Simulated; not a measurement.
A trial form of LaSe2

Level of theory: DFT PBE, scalar-relativistic, plane waves, PAW. Cutoff 420 eV, Gaussian smearing, Γ-centred meshes. Cell and atoms relax first on a coarse mesh and then on a finer one. In between, the cell is made exact in the group found at 0.06 Å. In metals the finer mesh still leaves noise of several meV/atom or more. The steps can't lower the symmetry of their start. No spin polarisation.

The guess for LaSe2 was made by a generator: random cell by space group and Wyckoff sites (I4/mmm, No. 139). Lengths were set from tabulated atomic sizes, so they are only a guess.

```yaml
crystal:
  lattice:
    - [-2.67681, 2.67681, 2.75662]
    - [2.67681, -2.67681, 2.75662]
    - [2.67681, 2.67681, -2.75662]
  atoms:
    - { symbol: La, position: [0.50000, 0.50000, 0.00000] }
    - { symbol: Se, position: [0.50000, 0.00000, 0.50000] }
    - { symbol: Se, position: [0.00000, 0.50000, 0.50000] }
```

Formation energies are uncorrected and refer to the elements' standard structures at the same level.

Question: Which structure results?

Answer: The symmetry stays I4/mmm (No. 139). The volume per atom grows by 25.6 %, from 26.3 to 33.1 Å³. The shortest distance goes from 2.68 Å (La–Se) to 2.91 Å (Se–Se). The energy falls by about 0.41 eV/atom (the start's value is from the coarse mesh). Conventional cell: a = 5.837 Å, c = 5.828 Å. La has 4 Se at 2.92 Å; Se has 2 Se at 2.91 Å and 2 La at 2.92 Å.

```cif
data_structure
_symmetry_space_group_name_H-M 'I4/mmm'
_symmetry_Int_Tables_number 139
_cell_length_a 5.8367
_cell_length_b 5.8367
_cell_length_c 5.8276
_cell_angle_alpha 90.000
_cell_angle_beta 90.000
_cell_angle_gamma 90.000
_cell_volume 198.53
loop_
_atom_site_label
_atom_site_type_symbol
_atom_site_symmetry_multiplicity
_atom_site_Wyckoff_symbol
_atom_site_fract_x
_atom_site_fract_y
_atom_site_fract_z
_atom_site_occupancy
La1 La 2 b 0.00000 0.00000 0.50000 1
Se1 Se 4 c 0.00000 0.50000 0.00000 1
```

Question: How does it come out in energy, and is it a metal?

Answer:

* Formation energy: −1.25 eV/atom
* Gap on the 12×12×12 mesh of the 3-atom cell: 0 eV (a metal)

Whether it is stable depends on the other phases of the system, which aren't compared here.

The last run used Gaussian smearing of 0.10 eV. An odd number of electrons in the primitive cell allows no gap without spin; a larger cell or a magnetic state could open one. The reference form of Se is held partly by dispersion forces, which this level lacks. A structure relaxed within its symmetry needn't be a true minimum. In all, the 3 runs took 2.2 min on 1 thread of Arm Neoverse V1, with other jobs on the host.
